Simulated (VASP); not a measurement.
# C3OH6 in VASP: relaxation of the atoms with PBE+D3(BJ)

Aim: the relaxation of the atoms of C3OH6 with PBE+D3(BJ).

Program: VASP 6.6.1. These are calculated values, not measurements. Logs are shortened: lines on timing, memory, paths and dates and some standing lists are left out, and cuts for length are marked.

### 1 The structure

The cell holds a molecule in a box, 10 atoms: a = 14.540 Å, b = 15.040 Å, c = 15.540 Å, α = 90.00°, β = 90.00°, γ = 90.00°.

### 2 Relaxation of the atoms, PBE+D3(BJ)

The input, INCAR:

```
SYSTEM = H6C3O
PREC = Accurate ; ENCUT = 400
EDIFF = 1E-7 ; ISMEAR = 0
SIGMA = 0.01 ; LREAL = .FALSE.
LASPH = .TRUE. ; NELM = 100
ALGO = Normal ; ISIF = 2
LWAVE = .FALSE. ; LCHARG = .FALSE.
GGA = PE ; IVDW = 12
IBRION = 2 ; NSW = 120
EDIFFG = -0.03 ; ISYM = 0
```

The input, KPOINTS:

```
regular mesh
0
G
  1 1 1
  0 0 0
```

The input, POSCAR:

```
H6C3O
1.0
   14.5400302121      0.0000000000      0.0000000000
    0.0000000000     15.0400302121      0.0000000000
    0.0000000000      0.0000000000     15.5400302121
C O H
3 1 6
Selective dynamics
Direct
    0.5207390533      0.5036083181      0.5799292641  F F F
    0.5261284504      0.5370820145      0.4885236754  T T T
    0.4666375789      0.4867342115      0.4256175558  T T T
    0.5738790073      0.5987411945      0.4675498091  T T T
    0.5417377534      0.4342410440      0.5824046147  T T T
    0.5651474662      0.5428687656      0.6213834342  T T T
    0.4502287817      0.5078724569      0.6029449409  T T T
    0.3949866283      0.4906757564      0.4453697603  T T T
    0.4740391284      0.5144163934      0.3614077355  T T T
    0.4864761521      0.4170044592      0.4248692101  T T T
```

Potentials or basis: VASP PAW PBE potentials, release 64 (C, O, H).

Run with:

```console
$ cat potpaw_PBE.64/C/POTCAR potpaw_PBE.64/O/POTCAR potpaw_PBE.64/H/POTCAR > POTCAR
$ mpirun -np 1 vasp_gam > vasp.out
```

OUTCAR:

```text
SYSTEM = H6C3O
   PREC = Accurate
   ENCUT = 400
   EDIFF = 1E-7
   ISMEAR = 0
   LREAL = .FALSE.
   LASPH = .TRUE.
   NELM = 100
   ISIF = 2
   GGA = PE
   IVDW = 12
   IBRION = 2
   NSW = 120
   EDIFFG = -0.03
   ISYM = 0
 IVDW          = 12

 ion  position               nearest neighbor table
   1  0.521  0.504  0.580-   6 1.09   7 1.09   5 1.09   2 1.51
   2  0.526  0.537  0.489-   4 1.20   3 1.51   1 1.51
   3  0.467  0.487  0.426-   9 1.09   8 1.09  10 1.09   2 1.51
   4  0.574  0.599  0.468-   2 1.20
   5  0.542  0.434  0.582-   1 1.09
   6  0.565  0.543  0.621-   1 1.09
   7  0.450  0.508  0.603-   1 1.09
   8  0.395  0.491  0.445-   3 1.09
   9  0.474  0.514  0.361-   3 1.09
  10  0.486  0.417  0.425-   3 1.09

IMPORTANT INFORMATION: All symmetrisations will be switched off!
NOSYMM: (Re-)initialisation of all symmetry stuff for point group C_1.

----------------------------------------------------------------------------------------

                                     Primitive cell

  volume of cell :    3398.3326

  direct lattice vectors                    reciprocal lattice vectors
    14.540030212  0.000000000  0.000000000     0.068775648  0.000000000  0.000000000
     0.000000000 15.040030212  0.000000000     0.000000000  0.066489228  0.000000000
     0.000000000  0.000000000 15.540030212     0.000000000  0.000000000  0.064349939

  length of vectors
    14.540030212 15.040030212 15.540030212     0.068775648  0.066489228  0.064349939

  position of ions in fractional coordinates (direct lattice)
     0.520739053  0.503608318  0.579929264
     0.526128450  0.537082015  0.488523675
     0.466637579  0.486734211  0.425617556
     0.573879007  0.598741195  0.467549809
     0.541737753  0.434241044  0.582404615
     0.565147466  0.542868766  0.621383434
     0.450228782  0.507872457  0.602944941
     0.394986628  0.490675756  0.445369760
     0.474039128  0.514416393  0.361407736
     0.486476152  0.417004459  0.424869210

  ion indices of the primitive-cell ions
   primitive index   ion index
                 1           1
                 2           2
                 3           3
                 4           4
                 5           5
                 6           6
                 7           7
                 8           8
                 9           9
                10          10

----------------------------------------------------------------------------------------

 KPOINTS: regular mesh

Automatic generation of k-mesh.
 Grid dimensions read from file:
 generate k-points for:    1    1    1

 Generating k-lattice:

  Cartesian coordinates                     Fractional coordinates (reciprocal lattice)
     0.068775648  0.000000000  0.000000000     1.000000000  0.000000000  0.000000000
     0.000000000  0.066489228  0.000000000     0.000000000  1.000000000  0.000000000
     0.000000000  0.000000000  0.064349939     0.000000000  0.000000000  1.000000000

  Length of vectors
     0.068775648  0.066489228  0.064349939

  Shift w.r.t. Gamma in fractional coordinates (k-lattice)
     0.000000000  0.000000000  0.000000000

 Subroutine IBZKPT returns following result:
 ===========================================

 Found      1 irreducible k-points:

 Following reciprocal coordinates:
            Coordinates               Weight
  0.000000  0.000000  0.000000      1.000000
   k-points           NKPTS =      1   k-points in BZ     NKDIM =      1   number of bands    NBANDS=     18
   number of dos      NEDOS =    301   number of ions     NIONS =     10
   total plane-waves  NPLWV = ******
   dimension x,y,z NGX =    96 NGY =   98 NGZ =  108
   dimension x,y,z NGXF=   192 NGYF=  196 NGZF=  216
   ions per type =               3   1   6
   NGX,Y,Z   is equivalent  to a cutoff of  10.98, 10.83, 11.55 a.u.
   NGXF,Y,Z  is equivalent  to a cutoff of  21.95, 21.66, 23.11 a.u.
 SYSTEM =  H6C3O
   PREC   = accura    normal or accurate (medium, high low for compatibility)
   ISTART =      0    job   : 0-new  1-cont  2-samecut
   ICHARG =      2    charge: 1-file 2-atom 10-const
   ISPIN  =      1    spin polarized calculation?
   LNONCOLLINEAR =      F non collinear calculations
   LSORBIT =      F    spin-orbit coupling
   LASPH  =      T    aspherical Exc in radial PAW
   ENCUT  =  400.0 eV  29.40 Ry    5.42 a.u.  23.71 24.53 25.34*2*pi/ulx,y,z
   NELM   =    100;   NELMIN=  2; NELMDL= -5     # of ELM steps
   EDIFF  = 0.1E-06   stopping-criterion for ELM
   LREAL  =      F    real-space projection
   EDIFFG = -.3E-01   stopping-criterion for IOM
   NSW    =    120    number of steps for IOM
   IBRION =      2    ionic relax: 0-MD 1-quasi-New 2-CG
   NFREE  =      1    steps in history (QN), initial steepest desc. (CG)
   ISIF   =      2    stress and relaxation
   ISYM   =      0    0-nonsym 1-usesym 2-fastsym
   POTIM  = 0.5000    time-step for ionic-motion
   TEBEG  =    0.0;   TEEND  =   0.0 temperature during run
   PSTRESS=    0.0 pullay stress
   NELECT =      24.0000    total number of electrons
   NUPDOWN=      -1.0000    fix difference up-down
   EMIN   =  10.00;   EMAX   =-10.00  energy-range for DOS
   EFERMI =   0.00;   METHOD = LEGACY
   ISMEAR =     0;   SIGMA  =   0.01  broadening in eV -4-tet -1-fermi 0-gaus
   EFERMI_NEDOS =   21; number of points for ismear=-14 and -15
   IALGO  =     38    algorithm
   IMIX   =      4    mixing-type and parameters
     AMIX     =   0.40;   BMIX     =  1.00
     AMIX_MAG =   1.60;   BMIX_MAG =  1.00
  volume/ion in A,a.u.               =     339.83      2293.31
  Fermi-wavevector in a.u.,A,eV,Ry     =   0.314092  0.593547  1.342265  0.098654
  Thomas-Fermi vector in A             =   1.195039
   LORBIT       =      0    0 simple, 1 ext, 2 COOP (PROOUT), +10 PAW based schemes
   GGA     = PE    functional components
   LHFCALC =     F    Hartree Fock is set to
   AEXX    =    0.0000 exact exchange contribution
   IVDW    =    12    specifies the selected vdW correction
   LEPSILON=     F    determine dielectric tensor
   LRPA    =     F    only Hartree local field effects (RPA)
 conjugate gradient relaxation of ions
 non-spin polarized calculation
 Gauss-broadening in eV      SIGMA  =   0.01
  energy-cutoff  :      400.00
  volume of cell :     3398.33
 maximum number of plane-waves:     30867
 NGX is ok and might be reduce to    96
   NGX = 47   NGY = 49   NGZ = 51

--------------------------------------- Ionic step        1  -------------------------------------------

 number of electron      24.0000000 magnetization

 Free energy of the ion-electron system (eV)
  ---------------------------------------------------
  ext. energy  EPLUGINS =         0.00000000
  ---------------------------------------------------
  free energy    TOTEN  =       -55.93851292 eV

  energy without entropy =      -55.93851292  energy(sigma->0) =      -55.93851292

------------------------ aborting loop because EDIFF is reached ----------------------------------------

 Edisp (eV)   -0.16283

 E8    (eV) :    -0.0456

  FORCE on cell =-STRESS in cart. coord.  units (eV):
  Direction    XX          YY          ZZ          XY          YZ          ZX
  --------------------------------------------------------------------------------------
  -------------------------------------------------------------------------------------
  Total       0.44754     1.01783    -0.02398     1.02828    -0.46492    -0.31220
  in kB       0.21100     0.47986    -0.01131     0.48479    -0.21919    -0.14719
  external pressure =        0.23 kB  Pullay stress =        0.00 kB
[... 121 lines left out ...]
  FREE ENERGIE OF THE ION-ELECTRON SYSTEM (eV)
  ---------------------------------------------------
  free  energy   TOTEN  =       -56.1261643515 eV

  energy  without entropy=      -56.1261643515  energy(sigma->0) =      -56.12616435

[... ionic steps 4 to 35 ...]

--------------------------------------- Ionic step       36  -------------------------------------------

 number of electron      23.9999997 magnetization

------------------------ aborting loop because EDIFF is reached ----------------------------------------

 Edisp (eV)   -0.16144

 E8    (eV) :    -0.0452
[... 85 lines left out ...]
  energy  without entropy=      -56.1436211392  energy(sigma->0) =      -56.14362114

--------------------------------------- Ionic step       38  -------------------------------------------

 number of electron      23.9999997 magnetization

 Free energy of the ion-electron system (eV)
  ---------------------------------------------------
  ext. energy  EPLUGINS =         0.00000000
  ---------------------------------------------------
  free energy    TOTEN  =       -55.98222418 eV

  energy without entropy =      -55.98222418  energy(sigma->0) =      -55.98222418

 E-fermi :  -5.5143     XC(G=0):  -0.4235

 val. band max:       -5.5707901378   @ k =   0.0000   0.0000   0.0000
 cond. band min:      -1.6433819843   @ k =   0.0000   0.0000   0.0000
 fundamental gap:      3.9274081535
 Fermi energy:        -5.5142603605

 k-point     1 :       0.0000    0.0000    0.0000
  band No.  band energies     occupation
      1     -25.8547      2.00000
      2     -19.0342      2.00000
      3     -17.4837      2.00000
      4     -12.9794      2.00000
      5     -11.2540      2.00000
      6     -11.1376      2.00000
[... 10 lines left out ...]
     17       0.3655      0.00000
     18       0.4533      0.00000
[... 39 lines left out ...]
  FREE ENERGIE OF THE ION-ELECTRON SYSTEM (eV)
  ---------------------------------------------------
  free  energy   TOTEN  =       -56.1436509935 eV

  energy  without entropy=      -56.1436509935  energy(sigma->0) =      -56.14365099

 reached required accuracy - stopping structural energy minimisation
```

It took 55 min on 1 thread of Intel Xeon Platinum 8488C (Sapphire Rapids), shared host; peak memory 2 GiB.

Results:

| Quantity | Value |
| --- | --- |
| Free energy | -56.1437 eV |
| Energy gained by relaxing | 4.2 meV/atom |
| Ionic steps | 38 |
| Gap between the frontier levels | 3.93 eV |
| Dispersion energy per atom | -0.016 eV |

The path:
```csv
step,energy change (eV),largest force (eV/Å),pressure (GPa)
1,0.0000,1.7517,0.02
2,0.5399,7.3802,-0.18
3,-0.0248,0.4344,-0.02
4,-0.0249,0.3671,-0.02
5,-0.0328,0.4349,-0.06
6,-0.0350,0.2969,-0.05
7,-0.0365,0.3228,-0.06
8,-0.0369,0.2924,-0.06
9,-0.0381,0.2042,-0.06
10,-0.0382,0.1942,-0.06
11,-0.0388,0.1438,-0.06
12,-0.0388,0.1558,-0.06
13,-0.0394,0.1154,-0.06
14,-0.0395,0.1005,-0.06
15,-0.0399,0.1080,-0.06
16,-0.0401,0.1260,-0.06
17,-0.0403,0.1204,-0.06
18,-0.0406,0.1145,-0.06
19,-0.0405,0.1622,-0.06
20,-0.0406,0.1128,-0.06
21,-0.0408,0.1114,-0.06
22,-0.0409,0.1211,-0.06
23,-0.0411,0.1067,-0.06
24,-0.0414,0.0969,-0.07
25,-0.0416,0.0785,-0.07
26,-0.0416,0.0814,-0.07
27,-0.0417,0.0712,-0.07
28,-0.0418,0.0763,-0.07
29,-0.0419,0.0565,-0.07
30,-0.0421,0.0444,-0.07
31,-0.0420,0.1237,-0.06
32,-0.0421,0.0714,-0.06
33,-0.0422,0.0482,-0.07
34,-0.0422,0.0532,-0.07
35,-0.0422,0.0633,-0.07
36,-0.0422,0.0593,-0.07
37,-0.0423,0.0363,-0.07
38,-0.0423,0.0303,-0.07
```

Final structure:
```
C O H
1.0
    14.54003    0.00000    0.00000
     0.00000   15.04003    0.00000
     0.00000    0.00000   15.54003
C O H
3 1 6
Direct
  0.52074 0.50361 0.57993
  0.52507 0.53607 0.48779
  0.46607 0.48676 0.42322
  0.57374 0.59892 0.46659
  0.54122 0.43317 0.58318
  0.56570 0.54356 0.62123
  0.44947 0.50700 0.60374
  0.39325 0.48968 0.44258
  0.47444 0.51560 0.35891
  0.48494 0.41584 0.42202
```

Caveat: the cutoff is under 1.25 times the usual one of these potentials, so pressure, stress and relaxed cells hold a basis-set (Pulay) error; the standard files for N, O and F lose accuracy on very short bonds.
